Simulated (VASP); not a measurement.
Runs of VASP 6.6.1 on AlC3H9. The cell holds a molecule in a box, 13 atoms: a = 15.282 Å, b = 15.782 Å, c = 16.282 Å, α = 90.00°, β = 90.00°, γ = 90.00°. 

| level | gap on the mesh (eV) | largest force (eV/Å) |
| --- | --- | --- |
| optB86b-vdW | (a) | 0.07 |
| PBE | 5.06 | 0.05 |
| RPBE | 5.10 | 0.11 |
| RPBE+D3(BJ) | 5.10 | 0.05 |

Alike in all rows: task single point; potentials or basis VASP PAW PBE potentials, release 64 (Al, C, H); no spin polarisation; cell as given; k mesh 1 × 1 × 1; cutoff (eV) 400; smearing gaussian 0.01 eV.

Question: Fill in the values left out.

Answer: (a) 5.01.

Caveats: the PAW data sets were made with another functional, which shifts forces and pressure a little (some runs).

A k mesh can miss the band edges.

Not every run made on this cell is shown here.

Timing: 4 timed runs behind this (inputs of 13 atoms) needed 43 s to 11 min of wall time each, on 4 MPI ranks of Intel Xeon 6975P-C (Granite Rapids). The hosts were shared with other jobs, which can slow a run.
